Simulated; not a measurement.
Structure: MgSe in the wurtzite structure, at its r2SCAN minimum. The symmetry is P6_3mc (No. 186, hexagonal); a = 4.223 Å, c = 6.812 Å in the conventional setting, 26.30 Å³ an atom. Around Mg lie 4 Se at 2.57–2.58 Å; around Se lie 4 Mg at 2.57–2.58 Å.

```xyz
4
Lattice="4.2228 0.0000 0.0000 -2.1114 3.6571 0.0000 0.0000 0.0000 6.8122" Properties=species:S:1:pos:R:3 pbc="T T T"
Mg    0.0000    2.4380   -0.0130
Mg    2.1114    1.2190    3.3931
Se    0.0000    2.4380    2.5676
Se    2.1114    1.2190    5.9737
```

The questions ask for values computed with an electronic-structure code on this geometry. All values are calculated for a non-magnetic cell, which may be hypothetical.

Given (12×12×4 mesh): PBE gives a direct gap of 2.66 eV at Γ.

Question: Estimate the gap with LDA on 12×12×4.

Answer: The LDA gap is direct at Γ: 2.39 eV. The gap differs by -0.27 eV from PBE's.

Question: How does the gap change from PBE to r2SCAN (12×12×4)?

Answer: The r2SCAN gap is direct at Γ: 3.35 eV. The gap differs by +0.69 eV from PBE's.

Question: How does the gap change from PBE to HSE06 (6×6×4)?

Answer: HSE06 gives a direct gap of 3.63 eV at Γ. The gap differs by +0.97 eV from PBE's.

Question: How does the gap change from PBE to PBE0 (6×6×4)?

Answer: PBE0 gives a direct gap of 4.28 eV at Γ. The gap differs by +1.62 eV from PBE's.

Question: What does G0W0@PBE with 314 empty bands, a screening cutoff of 120 eV and a 6×6×2 mesh give?

Answer: 4.11 eV (the shift on the mesh added to PBE's least gap). The quasiparticle gap on this mesh is 4.11 eV (direct at Γ), against 2.66 eV from PBE: +1.45 eV. Renormalisation factors Z lie between 0.76 and 0.81. G0W0 values are finite-basis, finite-mesh values.

Question: Roughly how does the cost of the DDH-PBE0 run (6×6×4) compare with r2SCAN's (12×12×4)?

Answer: About 10 times as much (14 core-minutes against 80 core-seconds, on 2 threads of Arm Neoverse N1, with other jobs on the host).

Question: Relaxed again with PBEsol, is the cell stable at the zone centre, and where do its optical modes lie?

Answer: All optical modes at Γ are real, from 54 to 289 cm⁻¹ without the longitudinal term; this says nothing of other wave vectors. With the long-range field the highest mode reaches 335 cm⁻¹. The program warns that the force constants, and all that is formed from them, aren't settled on this k mesh.

Question: How do the levels compare, in gap and in cost?

Answer: Taking G0W0@PBE (314 empty bands, 120 eV, 6×6×2), 4.11 eV, as the yardstick (a computed one, not at the basis limit), DDH-PBE0 comes nearest, -0.06 eV off, at about 10 times r2SCAN's cost; G0W0 itself took about 19 times r2SCAN's cost. The others: PBE0 +0.17, HSE06 -0.48, r2SCAN -0.76, PBE -1.45, LDA -1.72 eV. The yardstick's own error is a tenth of an eV or more. r2SCAN covers 71 % of the step from PBE to HSE06, while HSE06 needs about 6 times r2SCAN's cost (on a coarser mesh). All these functionals give a gap of the same kind, direct.

The meshes of the hybrids are coarse, so their gaps aren't converged to the digits shown.
